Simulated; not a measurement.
**Calculated contact hyperfine fields for FeBiO₃ under strain**

Cell: a refined structure from the COD, relaxed with PBE at fixed cell and then changed (z stretched by 3 %, ions relaxed).

```
CELL_PARAMETERS angstrom
5.57690 0.00000 0.00000
-2.78835 4.82991 0.00000
-0.00005 -3.21919 4.75600
ATOMIC_POSITIONS crystal
Fe 0.69062 0.82075 0.79344
Fe 0.19064 0.82075 0.29344
Bi 0.91135 0.26218 0.45558
Bi 0.41132 0.26217 0.95558
O 0.97659 0.79790 0.60551
O 0.52559 0.94165 0.60547
O 0.47656 0.94166 0.10547
O 0.38180 0.34691 0.60547
O 0.02561 0.34691 0.10548
O 0.88180 0.79789 0.10550
```

Sites (sets of like atoms) are named by element and the number of their first atom in this list.

Level of theory: DFT, PBE, plane waves and PAW, scalar-relativistic, collinear spin, 420 eV cutoff, Γ-centred 7×8×7 k-points, Fermi–Dirac smearing 0.02 eV. Start moments as typed (μB): 5 on each Fe, none on the rest. The program fits them to the shells of the files, so those used differ somewhat.

B_c = (2μ₀/3)μB(ρ↑ − ρ↓), with the spin density averaged over the Thomson radius around the nucleus, 7.77 T per e/Å³, positive along the up direction of the run. The valence column is what the valence and semicore waves of the PAW files give as listed; the rest comes from solving these waves and the inner shells again in each spin's potential.

Problem. Give the site moments and the Fermi-contact fields.

Solution. The cell's net moment is 0.00 μB. One atom of each set is listed; on Fe, Bi and O some atoms of the set carry the same values with the opposite sign.

```tsv
site	atom	m (μB)	B_c (T)	valence column (T)	rest (T)
Fe	1	3.48	-34.1	37.4	-71.4
Bi	3	0.00	16.1	16.0	0.1
O	5	0.08	1.1	2.1	-1.0
```

On Fe the field amounts to -9.8 T per μB of the site's moment: core polarisation sets it against the moment.

The moments were started parallel, and the run ended with some of them reversed. The magnetic order is the one that the run reached from its start moments, not necessarily the measured one. Spin–orbit coupling is left out, which matters on Bi. Semilocal functionals underestimate core polarisation, so for a given moment the contact field on a magnetic ion comes out too small, by up to a factor of two. Orbital and dipolar fields are left out; they are small for half-filled shells and for d³ or d⁸ ions in regular octahedra, but can rival the contact field on other open-shell ions. Fields under about 2 T can be off by more than a tenth.

Run time: the run behind this (10 atoms in its input) took 3.6 min of wall time on 4 threads of AMD EPYC 9R45 (Zen 5), with a peak memory of 3.3 GiB. Command: `dft run input.yaml --threads 4 --pin off --max-ram 8192MiB --backend cpu --events-out ev --progress --plain --runs-dir out`. The host was shared, so the time is rough. The program was a development build.
